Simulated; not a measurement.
## ThCr2Si2-type SrCo₂P₂

Level of theory: DFT, PBE, scalar-relativistic, collinear spin; plane waves to 420 eV with PAW datasets, Γ-centred 10×10×10 mesh, 0.05 eV Gaussian smearing. The datasets are the program's generated set soft_2.

```xyz
5
Lattice="-1.8934 1.8934 5.7942 1.8934 -1.8934 5.7942 1.8934 1.8934 -5.7942" Properties=species:S:1:pos:R:3 pbc="T T T"
Sr    0.0000    0.0000    0.0000
Co    0.0000    1.8934    2.8971
Co    1.8934    0.0000    2.8971
P     0.0000    0.0000    4.0425
P     0.0000    0.0000    7.5460
```

The start was a prototype's sites filled with these elements; the Crystallography Open Database holds the compound in this structure.

Magnetic state: ferromagnetic, site spin moments Co 0.39 μB.

The cell is relaxed to zero pressure at this level.

The cell has space group I4/mmm (read at 0.01 Å). In it the stress is 0.00, 0.00, 0.02, 0.00, 0.00, 0.00 GPa and the largest force component 0.001 eV/Å. Each change below starts from this cell, without further relaxation. Stress is in GPa, positive in compression, in the order xx, yy, zz, yz, xz, xy; energies are counted from the cell above and are free energies with the smearing's entropy, which match forces and stress in a metal.

**Question.** What happens when atom 5 (P) is moved by 0.20 Å along x?

**Answer.** The energy changes by 220.9 meV per cell, and the force on it along the shift is -2.285 eV/Å (−F/u = 11.42 eV/Å²). Stress: 2.24, -0.05, 1.48, 0.00, 4.16, 0.00.
```tsv
atom	Fx (eV/Å)	Fy	Fz
Sr1	0.245	0.000	-0.058
Co2	1.783	0.000	0.579
Co3	0.203	0.000	-0.078
P4	0.053	0.000	0.036
P5	-2.285	0.000	-0.479
```
In a harmonic crystal the energy would rise by −½F·u = ½ × 11.42 × 0.20² eV = 228.5 meV, close to the run's value; the rest is anharmonic or numerical.

**Question.** What happens when atom 4 (P) is moved by 0.05 Å along z?

**Answer.** The energy changes by 13.4 meV per cell, and the force on it along the shift is -0.535 eV/Å (−F/u = 10.70 eV/Å²). Stress: -0.98, -0.98, -0.90, 0.00, 0.00, 0.00. Spin moments: Co 0.36 μB.
| atom | Fx (eV/Å) | Fy | Fz |
| --- | --- | --- | --- |
| Sr1 | 0.000 | 0.000 | 0.037 |
| Co2 | 0.000 | 0.000 | 0.178 |
| Co3 | 0.000 | 0.000 | 0.178 |
| P4 | 0.000 | 0.000 | -0.535 |
| P5 | 0.000 | 0.000 | 0.142 |
In a harmonic crystal the energy would rise by −½F·u = ½ × 10.70 × 0.05² eV = 13.4 meV, which matches.

**Question.** What stress follows from an engineering strain of 1 % in xz, atoms carried along?

**Answer.** 0.02, 0.00, 0.03, 0.00, -0.78, 0.00 GPa; the energy changes by 2.0 meV per cell.
| atom | Fx (eV/Å) | Fy | Fz |
| --- | --- | --- | --- |
| Sr1 | 0.000 | 0.000 | 0.000 |
| Co2 | -0.072 | 0.000 | 0.001 |
| Co3 | 0.072 | 0.000 | -0.001 |
| P4 | -0.100 | 0.000 | 0.002 |
| P5 | 0.100 | 0.000 | -0.002 |
The change of the stress over the strain gives a clamped-atom stiffness of about 78 GPa for this component.
In a harmonic crystal the energy would rise by V(½Cε² − σ₀ε), with σ₀ the stress of the unstrained cell, = 2.0 meV, which matches.

**Question.** What stress follows from an engineering strain of 2 % in yy, atoms carried along?

**Answer.** -0.75, -4.29, -1.66, 0.00, 0.00, 0.00 GPa; the energy changes by 22.8 meV per cell. Spin moments: Co 0.43 μB.
```tsv
atom	Fx (eV/Å)	Fy	Fz
Sr1	0.000	0.000	0.000
Co2	0.000	0.000	0.118
Co3	0.000	0.000	-0.118
P4	0.000	0.000	-0.201
P5	0.000	0.000	0.201
```
The change of the stress over the strain gives a clamped-atom stiffness of about 214 GPa for this component, a secant value that lies under the elastic constant in tension and over it in compression, by several per cent for each per cent of strain.
In a harmonic crystal the energy would rise by V(½Cε² − σ₀ε), with σ₀ the stress of the unstrained cell, = 22.3 meV, which matches.

**Question.** All atoms and the cell are disturbed at random:
```xyz
5
Lattice="-1.8659 1.8319 5.7542 1.9139 -1.9445 5.8067 1.8720 1.9505 -5.7910" Properties=species:S:1:pos:R:3 pbc="T T T"
Sr    0.0640   -0.0470    0.0175
Co   -0.0564    1.8890    2.7707
Co    1.9014    0.0928    2.9916
P     0.1102    0.0896    4.1198
P    -0.0513   -0.2990    7.4312
```
Give the energy change, the stress and the forces.

**Answer.** 628.6 meV per cell; stress -0.07, -0.22, 1.48, -3.73, -2.79, 0.27 GPa. Spin moments: Co 0.28, 0.25 μB.
| atom | Fx (eV/Å) | Fy | Fz |
| --- | --- | --- | --- |
| Sr1 | -0.259 | 0.018 | -0.106 |
| Co2 | 0.262 | 0.393 | 0.612 |
| Co3 | 0.693 | -1.976 | 0.061 |
| P4 | -1.161 | -0.537 | -0.804 |
| P5 | 0.465 | 2.103 | 0.237 |

**Question.** All atoms and the cell are disturbed at random:
```
CELL_PARAMETERS angstrom
-1.83665 1.91326 5.79204
1.92151 -1.93010 5.82528
1.82494 1.91840 -5.79754
ATOMIC_POSITIONS crystal
Sr 0.00312 0.00176 0.00527
Co 0.74874 0.25333 0.50021
Co 0.24314 0.74693 0.49858
P 0.35420 0.34382 0.99103
P 0.65080 0.65416 0.00491
```
Give the energy change, the stress and the forces.

**Answer.** 50.6 meV per cell; stress -0.28, -2.83, -1.55, 0.25, -0.33, 0.38 GPa. Spin moments: Co 0.35 μB.
```tsv
atom	Fx (eV/Å)	Fy	Fz
Sr1	-0.051	-0.036	-0.003
Co2	-0.130	0.065	0.146
Co3	-0.141	0.150	0.451
P4	0.256	-0.046	-0.780
P5	0.066	-0.133	0.187
```

The run wasn't fully tested for a lower electronic state. Site moments are of spin, integrated over atomic spheres.

Run times: 7 timed runs behind this (inputs of 5 atoms) took 6.1 to 36 s of wall time each (median 18 s), on 4 threads of AMD EPYC 9R45 (Zen 5). Launch command: `dft run input.yaml --threads 4 --pin off --max-ram 7168MiB --backend cpu --events-out ev --progress --plain --runs-dir out`. The hosts were shared, and the program was a development build.
